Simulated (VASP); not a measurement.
Wanted: the native input for a VASP 6.6.1 run.

* Task: single point
* Functional: PBE
* Dispersion: D3(BJ)
* Potentials or basis: VASP PAW PBE potentials, release 64 (Ta_pv, S)
* Cutoff: 520 eV
* k mesh: 12 × 12 × 1
* Occupations: gaussian, width 0.1 eV
* Spin: no spin polarisation
* Dipole correction: yes
* Further INCAR settings: ALGO = Fast; EDIFF = 1e-06; NBANDS = 32

The structure of TaS2 lies in POSCAR:

```
TaS2
1.0
    3.3438574903      0.0000000000      0.0000000000
   -1.6719287451      2.8958655332      0.0000000000
    0.0000000000      0.0000000000     23.6691225099
Ta S
2 4
Direct
    0.0000000000      0.0000000000      0.2552811421
    1.0000000000      1.1666666667      0.5246008540
    0.3333333333      0.6666666667      0.3204411677
    0.6666666667      0.3333333333      0.1901211166
    0.6666666667      0.5000000000      0.5897608796
    0.3333333333      0.8333333333      0.4594408285
```

The cell was built by a generator and needn't be a form met in nature.

The cell isn't the ideal one: upper layer slid by (0/6, 1/6) of the cell.

These files were run (other wordings do the same):

INCAR

```
SYSTEM = TaS2
  PREC = Accurate
  ENCUT = 520
  EDIFF = 1E-6
  ISMEAR = 0
  SIGMA = 0.1
  LREAL = .False.
  LASPH = .True.
  NELM = 100
  ALGO = Fast
  ISIF = 2
  LWAVE = .False.
  LCHARG = .True.
  LDIPOL = .True.
  IDIPOL = 3
  DIPOL = 0.5 0.5 0.390
  GGA = PE
  IVDW = 12
  LELF = .True.
  LVHAR = .True.
  LVACPOTAV = .True.
  NBANDS = 32
```

KPOINTS

```
regular mesh
0
Gamma
  12 12 1
  0 0 0
```

Potentials or basis: VASP PAW PBE potentials, release 64 (Ta_pv, S).

Command:

```bash
$ cat potpaw_PBE.64/Ta_pv/POTCAR potpaw_PBE.64/S/POTCAR > POTCAR
$ mpirun -np 1 vasp_std > vasp.out
```

Results of the run:

| Quantity | Value |
| --- | --- |
| Largest force | 0.111 eV/Å |
| Band gap on the k mesh | none (metal or under the smearing width) |
| Dispersion energy per atom | -0.330 eV |
| Work function of the upper face | 5.06 eV |
| Work function of the lower face | 5.06 eV |

Run time: 4.8 min on 1 thread of Intel(R) Xeon(R) 6975P-C (Granite Rapids), with other jobs on the host, peak memory 0.53 GiB.
